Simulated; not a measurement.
Pressure against volume in Ge2TeO4

The cell was found from a structure generator's guess, not taken from experiment.

Computed with DFT PBE, scalar-relativistic, plane waves, PAW. The final run on the 7-atom cell used 420 eV, a Γ-centred 8×8×4 mesh, 0.10 eV smearing and no spin polarisation.

```
CELL_PARAMETERS angstrom
4.16330 0.00000 0.00000
0.00000 4.16330 0.00000
0.00000 0.00000 9.90945
ATOMIC_POSITIONS crystal
Ge 0.00000 0.50000 0.50000
Ge 0.50000 0.00000 0.50000
Te 0.00000 0.00000 0.00000
O 0.75002 0.75002 0.39828
O 0.24998 0.75002 0.60172
O 0.24998 0.24998 0.39828
O 0.75002 0.24998 0.60172
```

The cell was set to several volumes, with shape and atoms relaxed at each where symmetry leaves them free. Pressure is positive in compression, and energies count from the lowest row. No row has a gap on its mesh.

| row | V (Å³/atom) | P (GPa) | ΔE (meV/atom) |
| --- | --- | --- | --- |
| 1 | 21.593 | 0.84 | 5.4 |
| 2 | 22.329 | ? | ? |
| 3 | 23.065 | 0.32 | 1.1 |
| 4 | 23.801 | 0.18 | 0.3 |
| 5 | 24.537 | 0.01 | 0.0 |
| 6 | 25.273 | -0.10 | 0.0 |
| 7 | 26.009 | -0.13 | 0.2 |

Task: Find B = −V·ΔP/ΔV from rows 4 and 6 and from rows 1 and 3, and from the two its slope B′ and its value B0 at zero pressure.

Result: Rows 4 and 6 give −(23.801 + 25.273)/2 × (-0.10 − (0.18))/(25.273 − 23.801) = 4.7 GPa at a mean pressure of 0.04 GPa. Rows 1 and 3 give −(21.593 + 23.065)/2 × (0.32 − (0.84))/(23.065 − 21.593) = 7.9 GPa at a mean pressure of 0.58 GPa. So B′ = (7.9 − 4.7)/(0.58 − (0.04)) = 5.93 and B0 = 4.7 − 5.93 × (0.04) = 4.5 GPa. A third-order Birch–Murnaghan fit to all the energies gives B0 = 1.7 GPa and B′ = 22.6.

Task: Estimate the pressure and energy of row 2.

Result: From row 5, V0 = 24.537 × (1 + (0.01)/4.5) = 24.592 Å³/atom. Murnaghan's form P = (B0/B′)·[(V0/V)^B′ − 1] gives (4.5/5.93) × [(24.592/22.329)^5.93 − 1] = 0.59 GPa; the computed pressure is 0.53 GPa, so the estimate is off by +0.06 GPa. The work of compression from row 3, with the mean of the two pressures, gives ΔE = 1.1 + (0.59 + 0.32)/2 × (23.065 − 22.329)/160.2 × 1000 = 3.2 meV/atom (1 eV/Å³ = 160.2 GPa); the computed value is 2.7 meV/atom.

Weakly bound directions are ill-defined at this level, which has no dispersion term. These runs have no spin–orbit coupling, which can matter for Te. Te stands nearly free of neighbours here, and without spin polarisation the energy of such atoms comes out too high. All volumes keep the k mesh of the relaxed cell. A later test with randomly moved atoms came back to the same energy, though modes that don't fit the test's cell weren't probed.

Timing: 3 of the runs behind this (inputs of 7 atoms; 1 unconverged or failed) lasted 28 s to 2.4 min of wall time each, on one thread of Arm Neoverse V1 or Intel Xeon 6975P-C (Granite Rapids). For example: PBE cell relaxation, 34 s; PBE fixed-volume relaxation, 2.4 min. Launch command: `dft run input.yaml --threads 1 --pin off --max-ram 2560MiB --backend cpu --events-out ev --progress --plain --runs-dir out`. Each time covers all that its run computed. The hosts were shared, so the times are rough. The program was a development build.
